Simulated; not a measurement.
Method: DFT PBE, scalar-relativistic, plane waves, PAW. All cells share a 420 eV cutoff and Γ-centred k meshes spaced at most about 0.3 Å⁻¹ (about 0.25 or finer for metals, 2π included). No spin polarisation.

Temperature and zero-point effects are left out.

Two forms of Sc2Al3As3 were relaxed alike.

A.

```
CELL_PARAMETERS angstrom
3.76829 0.00000 0.00000
-1.88415 3.26344 0.00000
0.00000 0.00000 13.12878
ATOMIC_POSITIONS crystal
Sc 0.33333 0.66667 0.12034
Sc 0.66667 0.33333 0.87966
Al 0.66667 0.33333 0.64142
Al 0.00000 0.00000 0.50000
Al 0.33333 0.66667 0.35858
As 0.66667 0.33333 0.25340
As 0.33333 0.66667 0.74660
As 0.00000 0.00000 0.00000
```

B.

```
CELL_PARAMETERS angstrom
3.82333 0.00000 0.00000
0.00000 3.82333 0.00000
0.00000 0.00000 9.95088
ATOMIC_POSITIONS crystal
Sc 0.50000 0.00000 0.76502
Sc 0.00000 0.50000 0.23498
Al 0.00000 0.00000 0.50000
Al 0.00000 0.00000 0.00000
Al 0.50000 0.50000 0.50000
As 0.00000 0.50000 0.72624
As 0.50000 0.00000 0.27376
As 0.50000 0.50000 0.00000
```

Problem. Which would you expect to be lower, and how large is the difference?

Solution. A is lower, by 124 meV/atom. A has space group P-3m1 (No. 164), 20.2 Å³/atom and no gap on its mesh; B has space group P-4m2 (No. 115), 18.2 Å³/atom and no gap. Counting As atoms around Al and Sc (those within 1.25 times the shortest such distance or 1.15 times the sum of covalent radii, 1.27 where that leaves under three; a plus sign parts nearer from farther groups; the shortest distance is added where it exceeds 1.18 times the sum of covalent radii; a slash parts the counts of unlike sites), A has Sc 6, Al 3/6 from 3.9 Å and B has Sc 4+2, Al 4 from 3.0 Å/4+4. The lower one is the more open, so pressure narrows the difference. Both come from invented guesses.

Cells relaxed within their symmetry can be saddle points.
